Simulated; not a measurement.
All numbers below come from an electronic-structure code, DFT PBE, scalar-relativistic, plane waves, PAW. All cells share a 420 eV cutoff and Γ-centred k meshes spaced about 0.3 Å⁻¹ or finer (0.25 for metals, 2π included). No spin polarisation in the final relaxations.

These are static total energies at zero pressure. All come from trial cells, and lower structures may exist.

Question: Order these relaxed structures of BeCdO2 by energy, lowest first, with the energy over the lowest of them.
A.

```
CELL_PARAMETERS angstrom
5.28980 0.00000 0.00000
0.00000 6.46332 0.00000
0.00000 0.00000 5.07097
ATOMIC_POSITIONS crystal
Be 0.43713 0.62502 0.50309
Be 0.93713 0.87498 0.50309
Be 0.56287 0.37498 0.00309
Be 0.06287 0.12502 0.00309
Cd 0.90901 0.37781 0.49674
Cd 0.59099 0.87781 0.99674
Cd 0.40901 0.12219 0.49674
Cd 0.09099 0.62219 0.99674
O 0.12626 0.67150 0.43410
O 0.52859 0.42426 0.32407
O 0.62626 0.82850 0.43410
O 0.02859 0.07574 0.32407
O 0.87374 0.32850 0.93410
O 0.47141 0.57574 0.82407
O 0.37374 0.17150 0.93410
O 0.97141 0.92426 0.82407
```

B.

```
CELL_PARAMETERS angstrom
5.21112 0.00000 0.00000
0.00000 5.21112 0.00000
0.00000 0.00000 6.49962
ATOMIC_POSITIONS crystal
Be 0.19424 0.19424 0.00000
Be 0.69424 0.30576 0.75000
Be 0.30576 0.69424 0.25000
Be 0.80576 0.80576 0.50000
Cd 0.30383 0.69617 0.75000
Cd 0.19617 0.19617 0.50000
Cd 0.80383 0.80383 0.00000
Cd 0.69617 0.30383 0.25000
O 0.26856 0.37541 0.20057
O 0.37541 0.26856 0.79943
O 0.87541 0.23144 0.95057
O 0.76856 0.12459 0.54943
O 0.23144 0.87541 0.04943
O 0.12459 0.76856 0.45057
O 0.62459 0.73144 0.29943
O 0.73144 0.62459 0.70057
```

C.

```
CELL_PARAMETERS angstrom
5.06768 0.00000 0.00000
-2.53384 4.38874 0.00000
0.00000 0.00000 5.71248
ATOMIC_POSITIONS crystal
Be 0.43462 0.00000 0.33333
Be 0.56538 0.56538 0.00000
Be 0.00000 0.43462 0.66667
Cd 0.66471 0.66471 0.50000
Cd 0.33529 0.00000 0.83333
Cd 0.00000 0.33529 0.16667
O 0.42037 0.29079 0.21632
O 0.12958 0.70921 0.45035
O 0.87042 0.57963 0.88298
O 0.57963 0.87042 0.11702
O 0.29079 0.42037 0.78368
O 0.70921 0.12958 0.54965
```

Answer: A (0 meV/atom), B (20 meV/atom), C (49 meV/atom). Forms: A Be and Cd ordered on wurtzite sites, Pna2_1; B P4_12_12; C P3_121. Counting O atoms around Be and Cd (those within 1.25 times the shortest such distance or 1.15 times the sum of covalent radii; a plus sign parts nearer from farther groups): A has Be 4, Cd 4; B has Be 4, Cd 4; C has Be 4, Cd 4+2.

With atoms moved at random, Pna2_1, P4_12_12 and P3_121 came back. Some types were kept out of the candidates beforehand, so the set may lack a known form.

Run times: 6 of the runs behind this (PBE cell relaxation; inputs of 12 to 16 atoms) needed 60 s to 6.9 min of wall time each (median 1.9 min), on one thread of Intel Xeon at 2.7 GHz. Launch command: `dft run input.yaml --threads 1 --pin off --max-ram 2560MiB --backend cpu --events-out ev --progress --plain --runs-dir out`. The hosts were shared, and the program was a development build.
